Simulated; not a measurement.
Start of a relaxation of YLu2O4:

```cif
data_structure
_symmetry_space_group_name_H-M 'P 1'
_symmetry_Int_Tables_number 1
_cell_length_a 9.3343
_cell_length_b 9.3343
_cell_length_c 9.3343
_cell_angle_alpha 22.237
_cell_angle_beta 22.237
_cell_angle_gamma 22.237
_cell_volume 102.14
loop_
_atom_site_label
_atom_site_type_symbol
_atom_site_fract_x
_atom_site_fract_y
_atom_site_fract_z
_atom_site_occupancy
Y1 Y 0.00000 0.00000 0.00000 1
Lu1 Lu 0.78500 0.78500 0.78500 1
Lu2 Lu 0.21500 0.21500 0.21500 1
O1 O 0.12800 0.12800 0.12800 1
O2 O 0.70800 0.70800 0.70800 1
O3 O 0.87200 0.87200 0.87200 1
O4 O 0.29200 0.29200 0.29200 1
```

Level of theory: DFT PBE, scalar-relativistic, plane waves, PAW. Cutoff 420 eV, Gaussian smearing, Γ-centred meshes. Cell and atoms relax first on a coarse mesh, the cell is then made exact in the group found at 0.06 to 0.08 Å, and last on a converged mesh; the steps can't lower the symmetry of their start. No spin polarisation.

A guess keeps its type if space group and coordination stay and the shape of the cell changes little (axis ratios within about 15 %, angles within 6°); the volume may change.

Question: Does it keep its structure type, or change into something else?

Answer: It keeps its type. The symmetry stays R-3m (No. 166). The volume per atom grows by 4.8 %, from 14.6 to 15.3 Å³. The shortest distance goes from 2.10 Å (Lu–O) to 2.15 Å (Lu–O). The ratio c/a of the conventional cell changes by a factor of 0.93. Counting neighbours within 15 % of an atom's shortest distance, the start has Lu 5, O 4, Y 6 and the end Lu 5, O 4, Y 6.

The last run used a 12×12×12 mesh for its 7-atom cell and Gaussian smearing of 0.10 eV. An odd number of electrons in the primitive cell allows no gap without spin; a larger cell or a magnetic state could open one. Symmetry constrained the relaxation, so the result can be a saddle point.

Run times: of two of the runs behind this (PBE cell relaxation; inputs of 7 atoms), the shorter took 51 s of wall time and the longer 1.7 min, on 1 to 4 threads of Arm Neoverse V2. Launch command of the longer: `dft run input.yaml --threads 4 --pin off --max-ram 10240MiB --backend cpu --events-out ev --progress --plain --runs-dir out`. The hosts were shared, so the times are rough. The program was a development build.
